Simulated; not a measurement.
Structure relaxation of KNa2

Method: DFT PBE, scalar-relativistic, plane waves, PAW. Cutoff 420 eV, Γ-centred k mesh, Gaussian smearing, no spin polarisation in the final step.

The start puts KNa2 on the beta-cristobalite structure type (Fd-3m, No. 227), with K in place of Si, Na in place of O, at a guessed volume.

```yaml
crystal:
  lattice:
    - [0.00000, 4.72046, 4.72046]
    - [4.72046, 0.00000, 4.72046]
    - [4.72046, 4.72046, 0.00000]
  atoms:
    - { symbol: K, position: [0.50000, 0.50000, 0.50000] }
    - { symbol: K, position: [0.75000, 0.75000, 0.75000] }
    - { symbol: Na, position: [0.62500, 0.62500, 0.62500] }
    - { symbol: Na, position: [0.12500, 0.62500, 0.62500] }
    - { symbol: Na, position: [0.62500, 0.62500, 0.12500] }
    - { symbol: Na, position: [0.62500, 0.12500, 0.62500] }
```

Cell and atoms relax at zero pressure; the relaxation can't lower the symmetry of the start. After a coarse first stage the cell is made exact in the group found at 0.06 Å.

Energies over the elements count from the elements' standard structures at the same level, with no empirical corrections.

**Question.** Describe the relaxed structure.

**Answer.** It keeps Fd-3m (No. 227). The result has the beta-cristobalite structure. Conventional cell: a = 17.693 Å. Around K lie 4 Na at 3.83 Å; Na has 2 K at 3.83 Å.

```
K Na
1.0
     0.00000    8.84645    8.84645
     8.84645    0.00000    8.84645
     8.84645    8.84645    0.00000
K Na
2 4
Direct
  0.50000 0.50000 0.50000
  0.75000 0.75000 0.75000
  0.62500 0.62500 0.62500
  0.12500 0.62500 0.62500
  0.62500 0.62500 0.12500
  0.62500 0.12500 0.62500
```

**Question.** What are its volume, energy, density and gap?

**Answer.** The volume per atom is 230.77 Å³ and the density is 0.20 g/cm³. The energy over the elements is 0.60 eV/atom and the gap on the 4×4×4 mesh is 0 eV (a metal).

The final run used a 4×4×4 mesh on its 6-atom cell and 0.10 eV smearing. For metals, differences of a few meV/atom aren't resolved. Symmetry constrained the relaxation, so the result can be a saddle point.

Cost: 4 runs of about 6.5 core-minutes in all, on Arm Neoverse V1 (shared hosts).